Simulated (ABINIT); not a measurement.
# MgSe (P-6m2) in ABINIT: reference runs, part 2 of 2

ABINIT 10.8.3 (patched build). Earlier steps stand in the parts before.

### Step 3. Single point, PBE

Contents of run.py:

```python
import json, os
import numpy as np
from ase.units import GPa
from ase.calculators.abinit import Abinit, AbinitProfile
from ase.io import read

atoms = read('MgSe.cif')

profile = AbinitProfile(command='abinit', pp_paths=[os.path.abspath('pseudos')])
params = dict(
    pps='pawxml', xc='PBE',
    ecut=517.0163,
    pawecutdg=1034.0327,
    pawxcdev=0,
    kptopt=1,
    ngkpt=[7, 7, 10],
    nshiftk=1,
    shiftk=[0.0, 0.0, 0.0],
    ixc=11,
    nband=12,
    occopt=3,
    tsmear=0.05,
    nstep=100,
    tolvrs=1e-09,
    prtwf=0,
    prtden=0,
)

atoms.calc = Abinit(profile=profile, directory='run', **params)
energy = atoms.get_potential_energy()
forces = atoms.get_forces()
stress = atoms.get_stress()
print(f'energy {energy:.6f} eV')
print('forces (eV/A)')
print(np.round(forces, 5))
print('stress (GPa, Voigt, tension positive)', np.round(stress / GPa, 4))
json.dump(dict(energy=energy, forces=forces.tolist(), stress=stress.tolist(), cell=atoms.cell.tolist(), frac=atoms.get_scaled_positions(wrap=False).tolist()), open('results.json', 'w'))
```

Contents of MgSe.cif:

```cif
data_MgSe
_cell_length_a 4.49025951
_cell_length_b 4.49025950
_cell_length_c 2.75881160
_cell_angle_alpha 90.00000000
_cell_angle_beta 90.00000000
_cell_angle_gamma 119.99999998
_space_group_name_H-M_alt 'P1'
_space_group_name_Hall 'P 1'
_space_group_IT_number 1
loop_
_space_group_symop_operation_xyz
'x,y,z'
loop_
_atom_site_label
_atom_site_type_symbol
_atom_site_symmetry_multiplicity
_atom_site_Wyckoff_symbol
_atom_site_fract_x
_atom_site_fract_y
_atom_site_fract_z
_atom_site_occupancy
Mg1 Mg 1 a 0.0000000000 0.0000000000 0.0000000000 1
Se1 Se 1 a 0.6666666700 0.3333333300 0.5000000000 1
```

Potentials or basis: JTH PAW PBE v2.0.

Command:

```console
> python run.py
```

Standard output:

```text
energy -1991.358787 eV
forces (eV/A)
[[ 0.  0. -0.]
 [-0. -0. -0.]]
stress (GPa, Voigt, tension positive) [  1.8773   1.8773 -11.451    0.       0.      -0.    ]
```

abinit.in:

```text
ecut 517.0163 eV
ixc 11
kptopt 1
natom 2
nband 12
ngkpt
7 7 10
nshiftk 1
nsppol 1
nstep 100
occopt 3
pawecutdg 1034.0327 eV
pawxcdev 0
prtden 0
prtwf 0
shiftk
0.0 0.0 0.0
tolvrs 1e-09
tsmear 0.05 eV
#Definition of the unit cell
acell
1.00000000000000 1.00000000000000 1.00000000000000 Angstrom
rprim
4.49025951000000 0.00000000000000 0.00000000000000
-2.24512974864259 3.88867879736811 0.00000000000000
0.00000000000000 0.00000000000000 2.75881160000000
chkprim 0 # Allow non-primitive cells
#Definition of the atom types
ntypat 2
znucl 12 34
#Enumerate different atomic species
typat
 1 2
pseudos "./pseudos/Mg.GGA_PBE-JTH.xml,
./pseudos/Se.GGA_PBE-JTH.xml"
#Definition of the atoms
xcart
0.00000000000000 0.00000000000000 0.00000000000000
4.24268040034875 2.44951261496309 2.60669917839099
chkexit 1 # abinit.exit file in the running directory terminates after the current SCF
```

abinit.abo:

```text
.Version 10.8.3 of ABINIT
 Symmetries : space group P-6 m 2 (#187); Bravais hP (primitive hexag.)
================================================================================
 Values of the parameters that define the memory need of the present run
     intxc =       0    ionmov =       0      iscf =      17    lmnmax =       8
     lnmax =       4     mgfft =      36  mpssoang =       2    mqgrid =    3001
     natom =       2  nloc_mem =       2    nspden =       1   nspinor =       1
    nsppol =       1      nsym =      12    n1xccc =       1    ntypat =       2
    occopt =       3   xclevel =       2
       mpw =        1298          nfft =       31104          nkpt =          48
 PAW method is used; the additional fine FFT grid is defined by:
   mgfftf=        48    nfftf =     69120
================================================================================
================================================================================

--------------------------------------------------------------------------------
------------- Echo of variables that govern the present computation ------------
--------------------------------------------------------------------------------
 -outvars: echo values of preprocessed input variables --------
            acell      1.8897261259E+00  1.8897261259E+00  1.8897261259E+00 Bohr
              amu      2.43050000E+01  7.89600000E+01
          chkexit           1
          chkprim           0
             ecut      1.89999986E+01 Hartree
              ixc          11
         kptrlatt        7    0    0      0    7    0      0    0   10
          kptrlen      5.21339836E+01
            natom           2
            nband          12
            ngfft          36      36      24
          ngfftdg          48      48      30
[... 208 lines left out ...]
total_energy_dc_eV  : -1.99135880686934E+03
...

--- !EnergyTermsWithPAWCore
iteration_state     : {dtset: 1, }
comment             : 'Components of total free energy, including PAW core contributions'
Total energy        : -2.63045424481893E+03
Total energy DC     : -2.63045424554309E+03
Total energy (eV)   : -7.15783064581482E+04
Total energy DC (eV): -7.15783064778536E+04
...

 Cartesian components of stress tensor (hartree/bohr^3)
  sigma(1 1)=  6.38069946E-05  sigma(3 2)=  0.00000000E+00
  sigma(2 2)=  6.38070211E-05  sigma(3 1)=  0.00000000E+00
  sigma(3 3)= -3.89210540E-04  sigma(2 1)= -1.06969112E-11

-Cartesian components of stress tensor (GPa)         [Pressure=  2.5655E+00 GPa]
- sigma(1 1)=  1.87726659E+00  sigma(3 2)=  0.00000000E+00
- sigma(2 2)=  1.87726737E+00  sigma(3 1)=  0.00000000E+00
- sigma(3 3)= -1.14509694E+01  sigma(2 1)= -3.14713992E-07

== END DATASET(S) ==============================================================
================================================================================

 -outvars: echo values of variables after computation  --------
            acell      1.8897261259E+00  1.8897261259E+00  1.8897261259E+00 Bohr
           etotal     -7.3181086361E+01
            fcart      1.6247209773E-26  9.3803309285E-27 -0.0000000000E+00
                      -1.6247209773E-26 -9.3803309285E-27 -0.0000000000E+00
            rprim      4.4902595100E+00  0.0000000000E+00  0.0000000000E+00
                      -2.2451297486E+00  3.8886787974E+00  0.0000000000E+00
                       0.0000000000E+00  0.0000000000E+00  2.7588116000E+00
           strten      6.3806994602E-05  6.3807021108E-05 -3.8921054032E-04
                       0.0000000000E+00  0.0000000000E+00 -1.0696911184E-11
           xangst      0.0000000000E+00  0.0000000000E+00  0.0000000000E+00
                       2.2451297571E+00  1.2962262658E+00  1.3794058000E+00
             xred      0.0000000000E+00  0.0000000000E+00  0.0000000000E+00
                       6.6666666667E-01  3.3333333333E-01  5.0000000000E-01
 Calculation completed.
```

Run time: 21 s. Hardware: 1 thread of Arm Neoverse V2, shared host; peak memory 0.1 GiB.

What came out:

| Quantity | Value |
| --- | --- |
| Free energy | -1991.3588 eV |
| Pressure | 2.6 GPa |
| Band gap on the k mesh | none (metal or under the smearing width) |
| Valence electrons inside the program's atomic spheres | Mg 8.21; Se 3.91 |
